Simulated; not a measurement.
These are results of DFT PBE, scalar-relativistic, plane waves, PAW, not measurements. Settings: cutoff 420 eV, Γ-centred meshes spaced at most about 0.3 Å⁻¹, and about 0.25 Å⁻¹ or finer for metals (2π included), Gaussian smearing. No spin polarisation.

Each guess is relaxed in cell and atoms at zero pressure, on a coarse mesh first where it starts far from rest and then on a converged one. The steps can't lower the symmetry of the start, but it can rise. Energies are static (0 K, no zero-point motion).

Two unrelaxed guesses for SnPdS₄:

A.

```
Sn Pd S
1.0
     0.00000    4.01415    4.01415
     4.01415    0.00000    4.01415
     4.01415    4.01415    0.00000
Sn Pd S
1 1 4
Direct
  0.75000 0.75000 0.75000
  0.00000 0.00000 0.00000
  0.37538 0.37538 0.87385
  0.87385 0.37538 0.37538
  0.37538 0.37538 0.37538
  0.37538 0.87385 0.37538
```

B.

```
Sn Pd S
1.0
    -3.30135    3.30135    2.84304
     3.30135   -3.30135    2.84304
     3.30135    3.30135   -2.84304
Sn Pd S
1 1 4
Direct
  0.50000 0.50000 0.00000
  0.00000 0.00000 0.00000
  0.91367 0.41367 0.82734
  0.58633 0.08633 0.17266
  0.08633 0.91367 0.50000
  0.41367 0.58633 0.50000
```

Problem. Which guess leads to the lower structure, and by how much?

Solution. B ends lower, by 0.72 eV/atom. A: F-43m at 21.6 Å³/atom → F-43m at 18.7 Å³/atom; B: I422 at 20.7 Å³/atom → I422 at 19.4 Å³/atom. Counting S atoms around Pd and Sn (those within 1.25 times the shortest such distance or 1.15 times the sum of covalent radii; the shortest distance is added where it is long for a bond), the end of A has Sn 12 from 3.2 Å, Pd 12 from 3.2 Å and the end of B has Sn 8, Pd 8. The end of B holds S–S pairs (shortest 2.05 Å); in the end of A the shortest S–S distance is 2.68 Å, near bonding range too. End of A. Conventional cell: a = 7.654 Å. Sn has 12 S at 3.18 Å and 4 Pd at 3.31 Å; around Pd lie 12 S at 3.17 Å and 4 Sn at 3.31 Å; S has 6 S at 2.68–2.73 Å, 3 Pd at 3.17 Å and 3 Sn at 3.18 Å. End of B. Conventional cell: a = 5.795 Å, c = 6.927 Å. Sn has 8 S at 2.87 Å; Pd has 8 S at 2.87 Å; S is surrounded by 1 S at 2.05 Å, 2 Pd at 2.87 Å and 2 Sn at 2.87 Å.

Ends held by symmetry can be saddle points. Neither end is the lowest form computed: that has Sn and Pd ordered on rutile sites, space group Cmmm (No. 65) and lies 34 meV/atom below the better end. Some candidate types were left out of the draw beforehand, so a known form may be missing.
